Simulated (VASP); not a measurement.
# Be3C (I4/mmm) in VASP: settings compared, part 2 of 2

VASP 6.6.1.

## Step 4: Relaxation of cell and atoms, r2SCAN+rVV10

INCAR

```
PREC = Accurate ; ENCUT = 600
EDIFF = 1E-7 ; ISMEAR = 0
SIGMA = 0.05 ; LREAL = False
LASPH = True ; NELM = 100
ALGO = Normal ; ISIF = 3
LWAVE = False ; LCHARG = False
METAGGA = R2SCAN ; LMIXTAU = True
LUSE_VDW = True ; IVDW_NL = 2
BPARAM = 11.95 ; CPARAM = 0.0093
IBRION = 2 ; NSW = 60
EDIFFG = -0.02
```

KPOINTS

```
regular mesh
0
Gamma
  12 12 12
```

POSCAR

```
Be3C
1.0
   -1.5567908200      1.5567908200      3.4124138800
    1.5567908200     -1.5567908200      3.4124138800
    1.5567908200      1.5567908200     -3.4124138800
Be C
3 1
Direct
    0.7500000000      0.2500000000      0.5000000000
    0.2500000000      0.7500000000      0.5000000000
    0.5000000000      0.5000000000      0.0000000000
    0.0000000000      0.0000000000      0.0000000000
```

Launch:

```console
> cat potpaw_PBE.64/Be/POTCAR potpaw_PBE.64/C/POTCAR > POTCAR
> mpirun -np 1 vasp_std > vasp.out
```

Wall time 30 min (1 thread of AMD EPYC 7R43 (Zen 3), shared host); peak memory 0.33 GiB.

The run converged. Its results:

* Free energy: -19.9936 eV
* Relaxed volume: 6.96 Å³/atom
* Relaxed cell: a = 3.821 Å, b = 3.821 Å, c = 3.821 Å, α = 134.63°, β = 134.63°, γ = 66.11°
* Space group after relaxing (to 0.05 Å): I4/mmm (No. 139)
* Energy gained by relaxing: 90.6 meV/atom
* Ionic steps: 7
* Pressure after relaxing: 0.4 GPa
* Band gap on the k mesh: none (metal or under the smearing width)

Stress tensor (GPa, compression positive):
```
0.42 0.00 0.00
0.00 0.42 0.00
0.00 0.00 0.31
```

Step by step:
| step | energy change (eV) | largest force (eV/Å) | pressure (GPa) | volume (Å³) |
| --- | --- | --- | --- | --- |
| 1 | 0.0000 | 0.0000 | -19.76 | 33.08 |
| 2 | -0.3557 | 0.0000 | -2.70 | 28.43 |
| 3 | -0.3598 | 0.0000 | -0.19 | 27.97 |
| 4 | -0.3598 | 0.0000 | 0.36 | 27.88 |
| 5 | -0.3620 | 0.0000 | 0.37 | 27.84 |
| 6 | -0.3623 | 0.0000 | 0.39 | 27.82 |
| 7 | -0.3623 | 0.0000 | 0.38 | 27.83 |

Final structure:
```yaml
crystal:
  lattice:
    - [-1.47379, 1.47379, 3.20264]
    - [1.47379, -1.47379, 3.20264]
    - [1.47379, 1.47379, -3.20264]
  atoms:
    - { symbol: Be, position: [0.75000, 0.25000, 0.50000] }
    - { symbol: Be, position: [0.25000, 0.75000, 0.50000] }
    - { symbol: Be, position: [0.50000, 0.50000, 0.00000] }
    - { symbol: C, position: [0.00000, 0.00000, 0.00000] }
```

Levels at points of the mesh, in eV from the Fermi level:
```tsv
k point	band 1	band 2	band 3	band 4	band 5	band 6	band 7	band 8	band 9
(0.00, 0.00, 0.00)	-16.44	-5.91	-2.11	-2.11	-1.67	1.39	1.39	2.18	4.74
(0.50, 0.00, 0.00)	-13.85	-10.21	-5.78	-4.77	-1.07	3.23	4.35	4.65	7.86
(0.50, 0.50, 0.00)	-11.72	-8.17	-7.58	-7.07	-3.99	0.48	1.28	4.69	7.30
(0.50, 0.50, 0.50)	-14.92	-11.33	-4.15	-4.15	1.17	5.07	5.84	6.43	6.43
```

Caveat: the volume moved by over 15 % at a fixed basis, so the end points are rough; the PAW data sets were made with another functional, which shifts forces and pressure a little; pairwise dispersion overbinds metals, which lowers pressure and volume.

## Step 5: Relaxation of cell and atoms, PBE

INCAR

```
SYSTEM = Be3C
ALGO     = Fast           ! electronic algorithm
EDIFF    = 1E-6           ! SCF threshold, eV
EDIFFG   = -0.02          ! ionic threshold
ENCUT    = 600            ! plane-wave cutoff, eV
GGA      = PE             ! functional
IBRION   = 2              ! ionic algorithm
ISIF     = 3              ! what is computed and relaxed
ISMEAR   = 0              ! smearing method
LASPH    = .True.         ! aspherical terms in the spheres
LCHARG   = .False.        ! write CHGCAR
LREAL    = .False.        ! projectors in reciprocal space
LWAVE    = .False.        ! write WAVECAR
NELM     = 80             ! most SCF steps
NSW      = 40             ! ionic steps
PREC     = Accurate       ! precision mode
SIGMA    = 0.05           ! smearing width, eV
```

KPOINTS

```
k-points
0
Gamma
  12 12 12
  0 0 0
```

POSCAR is that of step 4.

Launch:

```console
> cat potpaw_PBE.64/Be/POTCAR potpaw_PBE.64/C/POTCAR > POTCAR
> mpirun -np 1 vasp_std > vasp.out
```

Wall time 2.8 min (1 thread of AMD EPYC 7R13 (Zen 3), shared host); peak memory 0.2 GiB.

Results (log left out):

```
Free energy                            : -17.7135 eV
Relaxed volume                         : 6.97 Å³/atom
Relaxed cell                           : a = 3.820 Å, b = 3.820 Å, c = 3.820 Å, α = 134.53°, β = 134.53°, γ = 66.26°
Space group after relaxing (to 0.05 Å) : I4/mmm (No. 139)
Energy gained by relaxing              : 85.5 meV/atom
Ionic steps                            : 6
Pressure after relaxing                : 0.4 GPa
Band gap on the k mesh                 : none (metal or under the smearing width)
```

Stress tensor (GPa, compression positive):
```
0.44 0.00 0.00
0.00 0.44 0.00
0.00 0.00 0.29
```

The path:
```csv
step,energy change (eV),largest force (eV/Å),pressure (GPa),volume (Å³)
1,0.0000,0.0000,-18.83,33.08
2,-0.3322,0.0000,-3.35,28.64
3,-0.3390,0.0000,-0.20,28.04
4,-0.3390,0.0000,0.30,27.94
5,-0.3420,0.0000,0.37,27.90
6,-0.3422,0.0000,0.39,27.89
```

Final structure:
```
CELL_PARAMETERS angstrom
-1.47638 1.47638 3.19891
1.47638 -1.47638 3.19891
1.47638 1.47638 -3.19891
ATOMIC_POSITIONS crystal
Be 0.75000 0.25000 0.50000
Be 0.25000 0.75000 0.50000
Be 0.50000 0.50000 0.00000
C 0.00000 0.00000 0.00000
```

Levels at points of the mesh, in eV from the Fermi level:
| k point | band 3 | band 4 | band 5 | band 6 | band 7 | band 8 |
| --- | --- | --- | --- | --- | --- | --- |
| (0.00, 0.00, 0.00) | -1.96 | -1.96 | -1.42 | 1.21 | 1.21 | 2.06 |
| (0.50, 0.00, 0.00) | -5.40 | -4.44 | -0.97 | 2.91 | 4.09 | 4.26 |
| (0.50, 0.50, 0.00) | -7.15 | -6.64 | -3.70 | 0.50 | 1.21 | 4.34 |
| (0.50, 0.50, 0.50) | -3.93 | -3.93 | 1.16 | 4.64 | 5.48 | 5.93 |

Caveat: the volume moved by over 15 % at a fixed basis, so the end points are rough.

## Step 6: For comparison

An earlier run on the cell as given: functional PBE; potentials or basis VASP PAW PBE potentials, release 64 (Be, C); cutoff 520 eV; k mesh 12 × 12 × 12; occupations fermi-dirac, width 0.05 eV; no spin polarisation.

- Pressure: -18.8 GPa
- Band gap on the k mesh: none (metal or under the smearing width)

## Step 7: Summary

```tsv
task	level	cell	cutoff (eV)	smearing	gap on the mesh (eV)	pressure (GPa)	relaxed volume (Å³/atom)
relaxation of cell and atoms	r2SCAN	relaxed	600	gaussian 0.05 eV	none	0.4	6.96
relaxation of cell and atoms	SCAN	relaxed	600	gaussian 0.05 eV	none	0.0	6.97
relaxation of cell and atoms	r2SCAN+rVV10	relaxed	600	gaussian 0.05 eV	none	0.4	6.96
relaxation of cell and atoms	PBE	relaxed	600	gaussian 0.05 eV	none	0.4	6.97
single point	PBE	as given	520	fermi-dirac 0.05 eV	none	-18.8	-
```

Alike in all rows: potentials or basis VASP PAW PBE potentials, release 64 (Be, C); no spin polarisation; k mesh 12 × 12 × 12.

Caveats: the volume moved by over 15 % at a fixed basis, so the end points are rough (some runs); the PAW data sets were made with another functional, which shifts forces and pressure a little (some runs); pairwise dispersion overbinds metals, which lowers pressure and volume (some runs); so large a pressure means that the cell lies far from this level's equilibrium, or that cutoff or potentials fall short (some runs).

Total energies depend on the potentials used, so only differences within one code and one set of settings carry meaning.
